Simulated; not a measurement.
**Notes on SrIrO3**

```xyz
10
Lattice="2.7843 4.8225 0.0000 -2.7843 4.8225 0.0000 0.0000 -3.2150 5.2645" Properties=species:S:1:pos:R:3 pbc="T T T"
Ir    0.0000    0.0000    2.2400
Ir    0.0000    6.4300    3.0245
O    -0.7437    4.8611    1.2082
O    -1.0537    1.7479    1.2082
O     1.7974    3.0360    1.2082
O     0.7437    1.5689    4.0563
O     1.0537    4.6821    4.0563
O    -1.7974    3.3940    4.0563
Sr    0.0000    3.2150    0.3376
Sr    0.0000    3.2150    4.9268
```

Method: PBE, no spin polarisation; PAW, plane waves to 420 eV, 6×6×6 Γ-centred mesh, gaussian occupations (width 0.1627 eV), atoms fixed.

Problem. Is the cell too large or too small?

Solution. The pressure is 10.5 GPa (compression positive), so with the atoms held at these fractions the cell would first expand; the forces are large, so a full relaxation may end otherwise. The principal stresses -0.1, 15.8, 15.8 GPa differ, so its shape would change too.

Problem. Is it stable against the elements?

Solution. -0.13 eV an atom against the elements' usual phases (free molecules for gases, crystals otherwise, with no correction for O₂ or N₂), so it is bound against them; other compounds may still compete. Relaxing would lower it.

Problem. What happens at the Fermi level?

Solution. It is a metal, with about 9.8 states/eV a cell as the mean within 0.25 eV of the Fermi level, mostly Ir d (55 %) and O p (41 %).

Problem. What do density and ELF say about some of the short contacts?

Solution. O–Sr at 2.01 Å: least valence density 0.76 e/Å³ and ELF 0.22 there. Ir–O at 2.29 Å: least valence density 0.48 e/Å³ and ELF 0.26 there. Both are smooth PAW fields, read partly inside the augmentation spheres.

Origin: a known structure type with other elements, at an estimated volume, so it need not be a known compound. Caveats: many states at the Fermi level without spin polarisation, so a magnetic state may lie lower; correlation that this level lacks may open a gap in such a compound; atoms or cell far from equilibrium; wide smearing.

The run behind this (10 atoms in its input) took 95 s (wall time) on one thread (processor not recorded). The program was a development build.
